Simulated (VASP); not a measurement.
# BaO in VASP: notebook, part 2 of 2

VASP 6.6.1. Earlier steps stand in the parts before.

## Step 3: Work function, PBE

INCAR reads:

```
SYSTEM = BaO
PREC = Accurate
ENCUT = 520
EDIFF = 1E-6
ISMEAR = 0
SIGMA = 0.03
LREAL = .FALSE.
LASPH = .TRUE.
NELM = 80
ALGO = Normal
ISIF = 2
LWAVE = .FALSE.
LCHARG = .TRUE.
LDIPOL = .TRUE.
IDIPOL = 3
DIPOL = 0.5 0.5 0.500
GGA = PE
LVHAR = .TRUE.
LVACPOTAV = .TRUE.
KPAR = 2
```

KPOINTS reads:

```
Automatic mesh
0
G
  7 7 1
  0 0 0
```

POSCAR reads:

```
BaO                                     
1.0
    3.9032294000      0.0000000000      0.0000000000
    0.0000000000      3.9032294000      0.0000000000
    0.0000000000      0.0000000000     22.2800000000
  Ba              O             
     4     4
Direct
     0.0000000000000000    0.0000000000000000    0.3094986998823189
     0.5000000000000000    0.5000000000000000    0.4349103222679921
     0.0000000000000000    0.0000000000000000    0.5650896777320077
     0.5000000000000000    0.5000000000000000    0.6905013001176811
     0.5000000000000000    0.5000000000000000    0.3171367351695294
     0.0000000000000000    0.0000000000000000    0.4290476391808469
     0.5000000000000000    0.5000000000000000    0.5709523608191530
     0.0000000000000000    0.0000000000000000    0.6828632648304707
```

Potentials or basis: VASP PAW PBE potentials, release 64 (Ba_sv, O).

Started as:

```
> cat potpaw_PBE.64/Ba_sv/POTCAR potpaw_PBE.64/O/POTCAR > POTCAR
> mpirun -np 2 vasp_std > vasp.out
```

OUTCAR:

```text
SYSTEM = BaO
   PREC = Accurate
   ENCUT = 520
   EDIFF = 1E-6
   ISMEAR = 0
   LREAL = .FALSE.
   LASPH = .TRUE.
   NELM = 80
   ISIF = 2
   GGA = PE

 ion  position               nearest neighbor table
   1  0.000  0.000  0.309-   6 2.66   5 2.77   5 2.77   5 2.77   5 2.77   2 3.93   2 3.93   2 3.93
                             2 3.93
   2  0.500  0.500  0.435-   5 2.62   6 2.76   6 2.76   6 2.76   6 2.76   7 3.03   1 3.93   1 3.93
                             1 3.93   1 3.93   3 4.00   3 4.00   3 4.00   3 4.00
   3  0.000  0.000  0.565-   8 2.62   7 2.76   7 2.76   7 2.76   7 2.76   6 3.03   4 3.93   4 3.93
                             4 3.93   4 3.93   2 4.00   2 4.00   2 4.00   2 4.00
   4  0.500  0.500  0.691-   7 2.66   8 2.77   8 2.77   8 2.77   8 2.77   3 3.93   3 3.93   3 3.93
                             3 3.93
   5  0.500  0.500  0.317-   2 2.62   1 2.77   1 2.77   1 2.77   1 2.77
   6  0.000  0.000  0.429-   1 2.66   2 2.76   2 2.76   2 2.76   2 2.76   3 3.03
   7  0.500  0.500  0.571-   4 2.66   3 2.76   3 2.76   3 2.76   3 2.76   2 3.03
   8  0.000  0.000  0.683-   3 2.62   4 2.77   4 2.77   4 2.77   4 2.77

  LATTYP: Found a simple tetragonal cell.
 ALAT       =     3.9032294000
 C/A-ratio  =     5.7080939183

  Lattice vectors:

 A1 = (   3.9032294000,   0.0000000000,   0.0000000000)
 A2 = (   0.0000000000,   3.9032294000,   0.0000000000)
 A3 = (   0.0000000000,   0.0000000000,  22.2800000000)

Analysis of symmetry for initial positions (statically):
=====================================================================
 Subroutine PRICEL returns:
 Original cell was already a primitive cell.

 Routine SETGRP: Setting up the symmetry group for a
 simple tetragonal supercell.

 Subroutine GETGRP returns: Found 16 space group operations
 (whereof  8 operations were pure point group operations)
 out of a pool of 16 trial point group operations.

The static configuration has the point symmetry C_4v.
 The point group associated with its full space group is D_4h.

Analysis of symmetry for dynamics (positions and initial velocities):
=====================================================================
 Subroutine PRICEL returns:
 Original cell was already a primitive cell.

 Routine SETGRP: Setting up the symmetry group for a
 simple tetragonal supercell.

 Subroutine GETGRP returns: Found 16 space group operations
 (whereof  8 operations were pure point group operations)
 out of a pool of 16 trial point group operations.

The dynamic configuration has the point symmetry C_4v.
 The point group associated with its full space group is D_4h.

 Subroutine INISYM returns: Found 16 space group operations
 (whereof  8 operations are pure point group operations),
 and found     1 'primitive' translations

----------------------------------------------------------------------------------------

                                     Primitive cell

  volume of cell :     339.4403

  direct lattice vectors                    reciprocal lattice vectors
     3.903229400  0.000000000  0.000000000     0.256198111  0.000000000  0.000000000
     0.000000000  3.903229400  0.000000000     0.000000000  0.256198111  0.000000000
     0.000000000  0.000000000 22.280000000     0.000000000  0.000000000  0.044883303

  length of vectors
     3.903229400  3.903229400 22.280000000     0.256198111  0.256198111  0.044883303
[... 61 lines left out ...]
   number of dos      NEDOS =    301   number of ions     NIONS =      8
   total plane-waves  NPLWV = 151200
   dimension x,y,z NGX =    30 NGY =   30 NGZ =  168
   dimension x,y,z NGXF=    60 NGYF=   60 NGZF=  336
   ions per type =               4   4
   NGX,Y,Z   is equivalent  to a cutoff of  12.78, 12.78, 12.54 a.u.
   NGXF,Y,Z  is equivalent  to a cutoff of  25.56, 25.56, 25.07 a.u.
 SYSTEM =  BaO
   PREC   = accura    normal or accurate (medium, high low for compatibility)
   ISTART =      0    job   : 0-new  1-cont  2-samecut
   ICHARG =      2    charge: 1-file 2-atom 10-const
   ISPIN  =      1    spin polarized calculation?
   LNONCOLLINEAR =      F non collinear calculations
   LSORBIT =      F    spin-orbit coupling
   LASPH  =      T    aspherical Exc in radial PAW
   ENCUT  =  520.0 eV  38.22 Ry    6.18 a.u.   7.26  7.26 41.43*2*pi/ulx,y,z
   NELM   =     80;   NELMIN=  2; NELMDL= -5     # of ELM steps
   EDIFF  = 0.1E-05   stopping-criterion for ELM
   LREAL  =      F    real-space projection
   EDIFFG = 0.1E-04   stopping-criterion for IOM
   NSW    =      0    number of steps for IOM
   IBRION =     -1    ionic relax: 0-MD 1-quasi-New 2-CG
   NFREE  =      0    steps in history (QN), initial steepest desc. (CG)
   ISIF   =      2    stress and relaxation
   ISYM   =      2    0-nonsym 1-usesym 2-fastsym
   POTIM  = 0.5000    time-step for ionic-motion
   TEBEG  =    0.0;   TEEND  =   0.0 temperature during run
   PSTRESS=    0.0 pullay stress
   NELECT =      64.0000    total number of electrons
   NUPDOWN=      -1.0000    fix difference up-down
   EMIN   =  10.00;   EMAX   =-10.00  energy-range for DOS
   EFERMI =   0.00;   METHOD = LEGACY
   ISMEAR =     0;   SIGMA  =   0.03  broadening in eV -4-tet -1-fermi 0-gaus
   EFERMI_NEDOS =   21; number of points for ismear=-14 and -15
   IALGO  =     38    algorithm
   IMIX   =      4    mixing-type and parameters
     AMIX     =   0.40;   BMIX     =  1.00
     AMIX_MAG =   1.60;   BMIX_MAG =  1.00
  volume/ion in A,a.u.               =      42.43       286.33
  Fermi-wavevector in a.u.,A,eV,Ry     =   0.938744  1.773968 11.989995  0.881240
  Thomas-Fermi vector in A             =   2.065986
   LORBIT       =      0    0 simple, 1 ext, 2 COOP (PROOUT), +10 PAW based schemes
   GGA     = PE    functional components
   LHFCALC =     F    Hartree Fock is set to
   AEXX    =    0.0000 exact exchange contribution
   IVDW    =     0    specifies the selected vdW correction
   LEPSILON=     F    determine dielectric tensor
   LRPA    =     F    only Hartree local field effects (RPA)
 non-spin polarized calculation
 Gauss-broadening in eV      SIGMA  =   0.03
  energy-cutoff  :      520.00
  volume of cell :      339.44
 maximum number of plane-waves:      9170
 NGX is ok and might be reduce to    30
   NGX = 15   NGY = 15   NGZ = 83

 number of electron      64.0000012 magnetization

 dipolmoment           0.000000      0.000000      0.000000 electrons x Angstroem

 Free energy of the ion-electron system (eV)
  ---------------------------------------------------
  ext. energy  EPLUGINS =         0.00000000
  ---------------------------------------------------
  free energy    TOTEN  =       -46.67110855 eV

  energy without entropy =      -46.67110855  energy(sigma->0) =      -46.67110855

 E-fermi :  -0.4051     XC(G=0):  -5.4405

 val. band max:       -0.5593733613   @ k =   0.4286   0.4286   0.0000
 cond. band min:       1.3430029195   @ k =   0.0000   0.0000   0.0000
 fundamental gap:      1.9023762809
 Fermi energy:        -0.4050655110

 k-point     1 :       0.0000    0.0000    0.0000
  band No.  band energies     occupation
      1     -26.5838      2.00000
      2     -26.5761      2.00000
      3     -26.2990      2.00000
      4     -26.1837      2.00000
      5     -15.7971      2.00000
      6     -15.7300      2.00000
[... 399 lines left out ...]
     37       4.0567      0.00000
     38       4.2252      0.00000

------------------------ aborting loop because EDIFF is reached ----------------------------------------

  FORCE on cell =-STRESS in cart. coord.  units (eV):
  Direction    XX          YY          ZZ          XY          YZ          ZX
  --------------------------------------------------------------------------------------
  -------------------------------------------------------------------------------------
  Total        0.2380471      0.2380471     -0.1239085      0.0000000      0.0000000      0.0000000
  in kB        1.1235957      1.1235957     -0.5848554      0.0000000      0.0000000      0.0000000
  external PRESSURE =       0.5541120 kB  Pullay stress =       0.0000000 kB

 VOLUME and BASIS-vectors are now :
 -----------------------------------------------------------------------------
  energy-cutoff  :      520.00
  volume of cell :      339.44
      direct lattice vectors                 reciprocal lattice vectors
     3.903229400  0.000000000  0.000000000     0.256198111  0.000000000  0.000000000
     0.000000000  3.903229400  0.000000000     0.000000000  0.256198111  0.000000000
     0.000000000  0.000000000 22.280000000     0.000000000  0.000000000  0.044883303

 POSITION                                       TOTAL-FORCE (eV/Angst)
 -----------------------------------------------------------------------------------
      0.00000      0.00000      6.89563         0.000000     -0.000000      0.006104
      1.95161      1.95161      9.68980         0.000000     -0.000000     -0.002684
      0.00000      0.00000     12.59020         0.000000      0.000000      0.002684
      1.95161      1.95161     15.38437         0.000000      0.000000     -0.006104
      1.95161      1.95161      7.06581        -0.000000      0.000000      0.001802
      0.00000      0.00000      9.55918         0.000000      0.000000     -0.007987
      1.95161      1.95161     12.72082         0.000000     -0.000000      0.007987
      0.00000      0.00000     15.21419         0.000000      0.000000     -0.001802
 -----------------------------------------------------------------------------------
    total drift:                                0.000000      0.000000      0.000000

  FREE ENERGIE OF THE ION-ELECTRON SYSTEM (eV)
  ---------------------------------------------------
  free  energy   TOTEN  =       -46.6711085520 eV

  energy  without entropy=      -46.6711085520  energy(sigma->0) =      -46.67110855

 vacuum level on the upper side and lower side of the slab         2.374         2.374
```

Wall time 2 min (2 MPI ranks of AMD EPYC 7R43 (Zen 3), shared host); peak memory 0.4 GiB.

What came out:

```yaml
Free_energy: -46.6711 eV
Largest_force: 0.008 eV/Å
Band_gap_on_the_k_mesh: 1.90 eV, indirect (least direct gap 2.01 eV)
Ionisation_potential_of_the_upper_face: 2.93 eV
```

Forces in eV/Å, atoms in the order of the input:
```
Ba   0.000  0.000  0.006
Ba   0.000  0.000 -0.003
Ba   0.000  0.000  0.003
Ba   0.000  0.000 -0.006
O    0.000  0.000  0.002
O    0.000  0.000 -0.008
O    0.000  0.000  0.008
O    0.000  0.000 -0.002
```

Caveat: spin-orbit coupling is left out, which moves the levels of the heavy elements.
